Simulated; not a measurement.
All numbers below come from an electronic-structure code, DFT PBE, scalar-relativistic, plane waves, PAW. All cells share a 420 eV cutoff and Γ-centred k meshes spaced about 0.3 Å⁻¹ or finer (0.25 for metals, 2π included). No spin polarisation.

These are static total energies at zero pressure.

Compare these two cells of LaAl3N2, each relaxed at this level.

A. Space group I4mm (No. 107), tetragonal, a = 3.971 Å, c = 12.169 Å. Around La lie 1 N at 2.71 Å, 4 Al at 3.04 Å, 1 N at 3.17 Å, 8 Al at 3.62–3.65 Å and 4 La at 3.97 Å; Al on a site of symmetry 2mm has 4 N at 1.99–2.02 Å and 6 Al at 2.72–2.81 Å; Al on a site of symmetry 4mm has 1 N at 2.22 Å, 4 Al at 2.72 Å and 4 La at 3.04 Å; N on its first site has 4 Al at 1.99 Å, 4 N at 2.82 Å and 1 La at 3.17 Å; N on its second site is surrounded by 4 Al at 2.02 Å, 1 Al at 2.22 Å and 1 La at 2.71 Å.

B. Space group P-3m1 (No. 164), trigonal, a = 3.122 Å, c = 10.258 Å. La has 6 N at 2.69 Å, 6 La at 3.12 Å and 6 Al at 3.31 Å; around Al on a site of symmetry 3m lie 3 N at 1.96 Å, 9 Al at 2.97–3.12 Å and 3 La at 3.31 Å; around Al on a site of symmetry -3m lie 12 Al at 2.97–3.12 Å; around N lie 3 Al at 1.96 Å and 3 La at 2.69 Å.

**Question.** Which is lower in energy, and by how much?

**Answer.** B is lower, by 160 meV/atom. A has space group I4mm (No. 107), 16.0 Å³/atom and no gap on its mesh; B has space group P-3m1 (No. 164), 14.4 Å³/atom and no gap. Counting N atoms around Al and La (those within 1.25 times the shortest such distance or 1.15 times the sum of covalent radii, 1.27 where that leaves under three; a plus sign parts nearer from farther groups; the shortest distance is added where it exceeds 1.18 times the sum of covalent radii; a slash parts the counts of unlike sites), A has La 1+1, Al 1/4 and B has La 6, Al 3/6 from 3.6 Å. The denser one is the lower, and pressure would at first widen the difference. Both come from trial cells of a structure search, whose lowest cell (P3m1, 15.1 Å³/atom) lies 50 meV/atom below the lower of the two.

With atoms moved at random, B came back. A had no clear such test and can be a saddle point. Some candidate types were left out of the draw beforehand, so a known form may be missing.

Run times: 3 of the runs behind this (PBE cell relaxation; inputs of 6 atoms) took 16 to 61 s of wall time each, on one thread of AMD EPYC 9R45 (Zen 5). Launch command: `dft run input.yaml --threads 1 --pin off --max-ram 2560MiB --backend cpu --events-out ev --progress --plain --runs-dir out`. The hosts were shared, and the program was a development build.
